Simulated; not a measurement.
**ZrCu (CsCl type): other levels of theory at one geometry**

An exercise on one series of results from a longer session: the logs are not shown, and one member is left open.

Program: an electronic-structure code. Level of theory: DFT at several levels, plane waves, PAW. These are calculated values, not measurements.

**Starting point**

It takes space group Pm-3m (No. 221, cubic). Conventional cell: a = 3.271 Å, b = 3.271 Å, c = 3.271 Å, α = 90.00°, β = 90.00°, γ = 90.00°. Zr (site symmetry m-3m) is surrounded by 8 Cu at 2.83 Å. Cu (site symmetry m-3m) is surrounded by 8 Zr at 2.83 Å.

As a file:

```
CELL_PARAMETERS angstrom
3.27054 0.00000 0.00000
0.00000 3.27054 0.00000
0.00000 0.00000 3.27054
ATOMIC_POSITIONS crystal
Zr 0.00000 0.00000 0.00000
Cu 0.50000 0.50000 0.50000
```

An earlier run at PBE left this cell at 17.492 Å³/atom and -0.01 GPa (10×10×10 mesh), no gap.

Levels to run: PBE+SOC; r²SCAN; PBEsol; LDA. Hardware: 2 threads of Arm Neoverse V1, shared host.

Set-up of the first run:

Contents of input.yaml:

```yaml
crystal:
  lattice:
    - [3.270536639, 0.0, 0.0]
    - [0.0, 3.270536639, 0.0]
    - [0.0, 0.0, 3.270536639]
  atoms:
    - { symbol: Zr, position: [0.0, 0.0, 0.0] }
    - { symbol: Cu, position: [0.5, 0.5, 0.5] }
basis:
  ecutwfc: 420
  ecutrho_ratio: 4
kpoints:
  mp_grid: { grid: [10, 10, 10] }
hamiltonian:
  xc: pbe
scf:
  occupations: { method: gaussian, width: 0.05 }
output:
  forces: true
  stress: true
  eigenvalues: true
  populations: true
  dos: { projected: true, de: 0.02 }
  write_density: true
  write_potential: true
  elf: true
  volumetric_format: npy
magnetization:
  noncollinear: true
  spin_orbit: true
```

Started as:

```console
> dft run input.yaml --threads 2 --pin off --max-ram 2662MiB --backend cpu --events-out ev --progress --plain --runs-dir out
```

Steps of the session up to this table: PBE+SOC; r²SCAN; PBEsol; LDA.

One of the session's tables, all rows but one given; the rest of the session is left out.

| level | pressure (GPa) |
| --- | --- |
| PBE | 0.0 |
| LDA | -8.8 |
| PBEsol | ? |
| PBE+SOC | 0.0 |
| r²SCAN | -1.8 |

Estimate the missing values for PBEsol.

As computed: pressure (GPa): -5.1. In the column «pressure (GPa)» it lies between LDA (-8.8) and r²SCAN (-1.8).

The pressure runs from -8.8 GPa (LDA) to 0.0 GPa (PBE); a negative pressure means that level wants a smaller cell, a positive one a larger cell. Total energies of different levels have different zeros and can't be compared.

Wall time of the runs with 2 atoms in the input: LDA single point, 1.5 s; PBEsol single point, 1.5 s; r2SCAN single point, 3.4 s; PBE single point, 8.6 s; PBE single point with spin-orbit coupling, 13 s. They ran on 2 threads of Arm Neoverse V1. Each time covers all that its run computed. The machines were shared, and the program was a development build.
